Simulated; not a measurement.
**KInTe$_{2}$, a known structure type with other elements, at an estimated volume**

```yaml
crystal:
  lattice:
    - [-4.38263, 4.38263, 3.82494]
    - [4.38263, -4.38263, 3.82494]
    - [4.38263, 4.38263, -3.82494]
  atoms:
    - { symbol: K, position: [0.25000, 0.25000, 0.00000] }
    - { symbol: K, position: [0.75000, 0.75000, 0.00000] }
    - { symbol: In, position: [0.75000, 0.25000, 0.50000] }
    - { symbol: In, position: [0.25000, 0.75000, 0.50000] }
    - { symbol: Te, position: [0.68000, 0.18000, 0.86000] }
    - { symbol: Te, position: [0.18000, 0.32000, 0.50000] }
    - { symbol: Te, position: [0.32000, 0.82000, 0.14000] }
    - { symbol: Te, position: [0.82000, 0.68000, 0.50000] }
```

Method: PBE, no spin polarisation; PAW, plane waves to 420 eV, 5×5×5 Γ-centred mesh, fermi-dirac occupations (width 0.1 eV), atoms fixed.

Problem. What is the formation energy?

Solution. -0.69 eV an atom against the elements' usual phases (free molecules for gases, crystals otherwise, with no correction for O₂ or N₂), so it is bound against them; other compounds may still compete. Relaxing would lower it.

Problem. Which orbitals make up the band edges?

Solution. Within 0.7 eV of the edges, the states project mainly on Te p (94 %) below the gap and on Te p (52 %) and In s (35 %) above it.

Problem. What is the band gap?

Solution. The gap is 0.76 eV, indirect (the least direct gap found is 0.91 eV).

Problem. Which atom feels the largest force, and which way?

Solution. The largest is on Te6 (and as large on other atoms): 0.51 eV/Å, components (0.36, -0.36, 0.00). It makes 41° with the line to a nearest neighbour, In3 at 2.94 Å, pointing towards it.

Problem. Describe some of the short contacts.

Solution. In–Te at 2.94 Å: least valence density 0.30 e/Å³ and ELF 0.52 there. K–Te at 3.74 Å: least valence density 0.05 e/Å³ and ELF 0.03 there, a closed-shell (ionic or weak) contact. K–K at 3.82 Å: least valence density 0.01 e/Å³ and ELF 0.00 there, so no covalent bond. These are pseudo-fields; inside the PAW spheres they differ from the all-electron ones.

Problem. Which element gives electrons and which takes them?

Solution. Bader charges in e: K +0.79, In +0.72, Te -0.76. In the mean K gives up most and Te takes most.

Problem. What does the stress say?

Solution. The pressure is -1.4 GPa (compression positive), so with the atoms held at these fractions the cell would first shrink. The principal stresses -2.3, -1.0, -1.0 GPa differ, so its shape would change too.

Origin: a known structure type with other elements, at an estimated volume, so it need not be a known compound. Caveats: no spin-orbit coupling, which can shift this gap by tenths of an eV; the mesh misses a band edge that the path finds.

The run behind this (8 atoms in its input) took 82 s of wall time on one thread (processor not recorded). Launch command: `dft run input.yaml --threads 1 --pin off --max-ram 2560MiB --backend cpu --events-out ev --progress --plain --runs-dir out`. The program was a development build.
